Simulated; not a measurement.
## Notes on ZnS

```
CELL_PARAMETERS angstrom
0.00000 2.45032 2.45032
2.45032 0.00000 2.45032
2.45032 2.45032 0.00000
ATOMIC_POSITIONS crystal
S 0.50000 0.50000 0.50000
Zn 0.00000 0.00000 0.00000
```

Single point with r2SCAN, no spin polarisation. Cutoff 500 eV, PAW datasets, 12×12×12 Γ-centred k mesh, fermi-dirac filling (width 0.1 eV).

- Electronic structure: Counting bands on this mesh leaves a gap of 0.13 eV, but it is narrow, so a finer mesh and a narrower smearing would have to settle it.
- Contacts: S–Zn at 2.45 Å: least valence density 0.37 e/Å³ and ELF 0.26 there. These are pseudo-fields; inside the PAW spheres they differ from the all-electron ones.
- Formation energy: -0.62 eV an atom against the elements' usual phases (free molecules for gases, crystals otherwise, with no correction for O₂ or N₂), so it is bound against them; other compounds may still compete. Relaxing would lower it.
- Stress: The pressure is 11.8 GPa (compression positive), so with the atoms held at these fractions the cell would first expand.

Origin: a known structure type with other elements, at an estimated volume, so it need not be a known compound. Caveats: the gap is not wide against the smearing.

Run time: the run behind this (2 atoms in its input) took 22 s (wall time) on one thread (processor not recorded). The program was a development build.
